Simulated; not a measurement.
**Eu across functionals**

```
Eu
1.0
    -2.19206    2.19206    2.19206
     2.19206   -2.19206    2.19206
     2.19206    2.19206   -2.19206
Eu
1
Direct
  0.00000 0.00000 0.00000
```

The cell was built from the bcc type and relaxed in the same program, and has space group Im-3m; it needn't be a known or the stable phase.

Semilocal functionals without a Hubbard term describe localised f shells poorly; where the shell is localised, the real material differs.

Other magnetic orders may lie lower; this is the state that the run reached.

No spin–orbit coupling, which matters for the heavy atoms here.

One fixed cell is solved with several functionals by all-electron LAPW, scalar-relativistically. A positive pressure means that the functional wants a larger cell.

Numerical set-up: a Γ-centred 14×14×14 k mesh, Fermi–Dirac smearing of 0.05 eV, basis error target 1 meV/atom, spin-polarised from start moments Eu 7 μB.

| setting | P (GPa) | spin moment on Eu (μB) | lowest spin-up level at Γ above −25 eV, from the valence-band top or, without a gap, the Fermi level (eV) |
| --- | --- | --- | --- |
| PBE | 0.07 | 7.10 | -20.14 |
| LDA | ? | 7.08 | -20.07 |
| PBEsol | ? | 7.11 | -20.11 |
| r²SCAN | 0.77 | 7.46 | -21.04 |

(1) Give the missing entry: row "PBEsol", column "P (GPa)".

(2) What belongs in the row "LDA", column "P (GPa)"?

## Answers

(1) -1.30.

(2) -2.58.

Cost: 4 timed runs behind this took 37 to 56 s of wall time each, on one thread of Arm Neoverse V1 (where recorded). Some hosts were shared with other jobs. The program was a development build.
